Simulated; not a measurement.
# BiAu2: from a trial structure to a relaxed crystal

Computed with DFT PBE, scalar-relativistic, plane waves, PAW.

The start puts BiAu2 on the sites of a reported Li2Pt cell (P6/mmm, No. 191), with Bi in place of Pt, Au in place of Li, at a guessed volume.

The final relaxation ran on this input, with the default PAW datasets:

```yaml
crystal:
  lattice:
    - [4.9073788626, 0.0, 0.0]
    - [-2.4536894313, 4.2499147611, 0.0]
    - [0.0, 0.0, 3.1195743704]
  atoms:
    - { symbol: Bi, position: [0.0, 0.0, 0.0] }
    - { symbol: Au, position: [0.3333333333, 0.6666666667, 0.5] }
    - { symbol: Au, position: [0.6666666667, 0.3333333333, 0.5] }
basis:
  ecutwfc: 420
kpoints:
  mp_grid: { grid: [12, 12, 14] }
hamiltonian:
  xc: pbe
scf:
  occupations: { method: gaussian, width: 0.1 }
output:
  forces: true
  stress: true
  eigenvalues: true
relax:
  adjacent_minimum: "off"
  f_tol: 0.01
  max_steps: 80
  cell: { stress_tol: 0.05 }
```

Launched as:

```bash
dft run input.yaml --threads 1 --pin off --max-ram 2560MiB --backend cpu --events-out ev --progress --plain --runs-dir out
```

It took 90 s on 1 thread of Intel(R) Xeon(R) 6975P-C (Granite Rapids) (shared host), peak memory 0.57 GiB.

The program printed at the end:

```
SCF converged after 4 iterations
Free energy (F): -38695.030630 eV
Harris-Foulkes:  -38695.030630 eV  (|F-HF|=7.28e-12)
Internal energy: -38695.022055 eV  (E = F + TS)
E sigma→0 (E₀):  -38695.026343 eV
Entropy (-TS):   -0.008575 eV (-2.858 meV/atom)
Fermi energy:    15.214005 eV
--- Per-component energies (eV) ---
  E_band       = -640.388748
  E_kinetic    = 1510.722965
  E_local      = -5651.265253  (includes V_loc(G=0)·N_el)
  E_nonlocal   = 708.346924
  E_hartree    = 2248.060400
  E_xc         = -607.500151
  E_vxc        = -694.705282  (∫ρ·V_xc dr)
  E_paw        = -30076.224824  (= ΣΔE_a)
  E_vpaw       = -1009.611337  (= ΣTr[D̂ρ^β])
  E_aug_tail   = 0.002392  (compensation charges beyond the density's cutoff)
  E_ewald      = -6827.164508
  E_smearing   = -0.008575  (= −TS)
  E_closure    = 0.000000  (closes the sum)
  Σ components = -38695.030630   (vs F -38695.030630, Δ=0.00e0)
--- Forces (eV/Å), atoms counted from 1 ---
  atom   1  Bi     0.00000000     0.00000000     0.00000000
  atom   2  Au     0.00000000     0.00000000     0.00000000
  atom   3  Au     0.00000000     0.00000000     0.00000000
  max |Σ_I F_I| component: 1.85e-17 eV/Å
--- Stress (GPa, compression-positive) ---
       -0.001993       0.000000       0.000000
        0.000000      -0.001993       0.000000
        0.000000       0.000000      -0.003248
  P = ⅓ Tr σ = -0.0024 GPa (-0.024 kbar)
--- Relaxed structure (10 steps of the walk, 10 accepted, 2 SCFs on fresh bases) ---
  F+E_penalty+E_count = -38695.03063045 eV   max|allowed force component| = 4.934e-17 eV/Å   (the final SCF, on the basis selected at the relaxed cell)
  cell:  # Å, volume = 68.6505 Å³
    - [4.775597, 0.000000, 0.0]
    - [-2.387798, 4.135788, 0.0]
    - [0.0, 0.0, 3.475824]
  atoms:
    - { symbol: Bi, position: [0.000000, 0.000000, 0.0] }
    - { symbol: Au, position: [0.333333, 0.666667, 0.500000] }
    - { symbol: Au, position: [0.666667, 0.333333, 0.500000] }
```

Absolute energies hang on the potentials; compare differences alone.

The result has space group P6/mmm (No. 191). Around Bi lie 12 Au at 3.26 Å and 2 Bi at 3.48 Å; Au is coordinated by 3 Au at 2.76 Å, 6 Bi at 3.26 Å and 2 Au at 3.48 Å.

Against the elements it lies at 0.06 eV/atom. The zero of energy is the elements' standard structures at the same level; no fitted shifts are applied.

The k mesh leaves about 4 meV/atom of noise in metals. Spin–orbit coupling is left out.

Symmetry constrained the relaxation, so the result can be a saddle point.